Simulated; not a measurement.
A relaxed cell of Si7N is given with its symmetry left out. The cell was found from a proposed guess, not taken from experiment.

Level of theory: DFT PBE, scalar-relativistic, plane waves, PAW. Cutoff 420 eV, Γ-centred mesh, Gaussian smearing, no spin polarisation.

```
Si N
1.0
     3.59832    2.07749    6.48011
    -3.59832    2.07749    6.48011
     0.00000   -4.15498    6.48011
Si N
14 2
Direct
  0.43941 0.43941 0.43941
  0.56059 0.56059 0.56059
  0.43703 0.94397 0.43703
  0.56297 0.05603 0.56297
  0.56297 0.56297 0.05603
  0.43703 0.43703 0.94397
  0.96096 0.96096 0.40007
  0.40007 0.96096 0.96096
  0.96096 0.40007 0.96096
  0.59993 0.03904 0.03904
  0.03904 0.03904 0.59993
  0.03904 0.59993 0.03904
  0.94397 0.43703 0.43703
  0.05603 0.56297 0.56297
  0.09489 0.09489 0.09489
  0.90511 0.90511 0.90511
```

The zero of energy is the elements' standard structures at the same level (N₂ as a molecule); no fitted shifts are applied.

Q: What space group does it have?

A: R-3m (No. 166). Conventional cell: a = 7.197 Å, c = 19.440 Å. Si on a site of symmetry 3m has 4 Si at 2.28–2.36 Å; Si on a site of symmetry m has 4 Si at 2.28–2.38 Å; Si on a second site of symmetry m has 1 N at 1.84 Å and 3 Si at 2.36–2.38 Å; N is surrounded by 3 Si at 1.84 Å.

Q: How far does it lie from the elements in energy?

A: +0.03 eV/atom. It can't be a ground state, since the elements alone are lower.

Q: Is it a metal?

A: Yes, bands cross the Fermi level on the 6×6×6 mesh.

The last run used a 6×6×6 mesh for its 16-atom cell and Gaussian smearing of 0.10 eV. For metals, differences of a few meV/atom aren't resolved. A later test with randomly moved atoms came back to the same energy, though modes that don't fit the test's cell weren't probed.

Wall times with 16 atoms in the input, where recorded: PBE single point, 6.7 s; PBE cell relaxation (2 runs), 12 to 47 s each. They ran on one thread of AMD EPYC 9R45 (Zen 5). Launch command: `dft run input.yaml --threads 1 --pin off --max-ram 2560MiB --backend cpu --events-out ev --progress --plain --runs-dir out`. The times give a sense of scale, and aren't a controlled comparison. The hosts were shared, so the times are rough. The program was a development build.
